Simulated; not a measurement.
The cell is Ga₂AsP, ordered on the zincblende lattice (P-4m2) with 8 atoms a cell; cell and atoms were relaxed with r2SCAN. The symmetry is P-4m2 (No. 115, tetragonal); a = 3.932 Å, c = 11.104 Å in the conventional setting, 21.46 Å³ an atom. P has 4 Ga at 2.38 Å; Ga has 4 P at 2.38 Å; Ga has 2 P at 2.38 Å and 2 As at 2.44 Å; As has 4 Ga at 2.43–2.44 Å; Ga has 4 As at 2.43 Å.

```cif
data_structure
_symmetry_space_group_name_H-M 'P 1'
_symmetry_Int_Tables_number 1
_cell_length_a 3.9321
_cell_length_b 3.9321
_cell_length_c 11.1039
_cell_angle_alpha 90.000
_cell_angle_beta 90.000
_cell_angle_gamma 90.000
_cell_volume 171.68
loop_
_atom_site_label
_atom_site_type_symbol
_atom_site_fract_x
_atom_site_fract_y
_atom_site_fract_z
_atom_site_occupancy
P1 P 0.50000 0.00000 0.12071 1
Ga1 Ga 0.50000 0.50000 0.00000 1
P2 P 0.00000 0.50000 0.87929 1
Ga2 Ga 0.00000 0.00000 0.75873 1
As1 As 0.50000 0.00000 0.62927 1
Ga3 Ga 0.50000 0.50000 0.50000 1
As2 As 0.00000 0.50000 0.37073 1
Ga4 Ga 0.00000 0.00000 0.24127 1
```

4 runs of the program on this cell differ in the functional (and in the settings that go with it). Levels are in eV from each run's valence top; v1 is the last filled band, c1 the first empty one.

Run A, mean stress +0.8 GPa (compression positive):
```tsv
point	v5	v3	v1	c1	c2	c3
Γ	-1.78	-0.03	0.00	2.02	2.12	2.25
X	-1.64	-1.24	-0.97	2.07	2.07	3.74
M	-3.69	-2.92	-2.92	2.14	2.14	2.42
```

Run B, mean stress 0.0 GPa (compression positive):
```tsv
point	v5	v3	v1	c1	c2	c3
Γ	-1.71	-0.04	0.00	1.59	1.76	1.80
X	-1.56	-1.21	-0.95	1.64	1.64	3.23
M	-3.53	-2.80	-2.80	1.80	1.80	2.00
```

Run C, mean stress +2.6 GPa (compression positive):
```tsv
point	v5	v3	v1	c1	c2	c3
Γ	-1.65	-0.04	0.00	1.08	1.50	1.53
X	-1.50	-1.16	-0.91	1.27	1.27	2.88
M	-3.42	-2.69	-2.69	1.53	1.53	1.72
```

Run D, mean stress +0.5 GPa (compression positive):
```tsv
point	v5	v3	v1	c1	c2	c3
Γ	-1.82	-0.01	0.00	2.66	2.79	2.93
X	-1.67	-1.25	-0.99	2.73	2.73	4.43
M	-3.76	-2.96	-2.96	2.80	2.80	3.08
```

**Question.** Match the runs to PBE, r2SCAN, HSE06, PBE0.

**Answer.** A is HSE06, B is r2SCAN, C is PBE, D is PBE0. In order of the gap: PBE 1.08, r2SCAN 1.59, HSE06 2.02, PBE0 2.66 eV. The stress vanishes for r2SCAN, which relaxed the cell.

No spin polarisation. The prototype was imposed, so other structures may be more stable.

The runs are scalar-relativistic, without spin-orbit coupling.

The stress of a hybrid is loosely converged in these runs.

The meshes of the hybrids are coarse, so their gaps aren't converged to the digits shown.

Wall time of the runs with 8 atoms in the input: r2SCAN single point, 12 s; PBE band structure, 16 s; PBE relaxation, 33 s; r2SCAN relaxation, 40 s; PBE0 single point, 1.7 min; HSE06 single point, 1.7 min. They ran on 4 threads of Arm Neoverse V2. Launch command: `dft run input.yaml --threads 4 --pin off --max-ram 6451MiB --backend cpu --events-out ev --progress --plain --runs-dir out`. The times give a sense of scale, and aren't a controlled comparison. The hosts were shared, and the program was a development build.
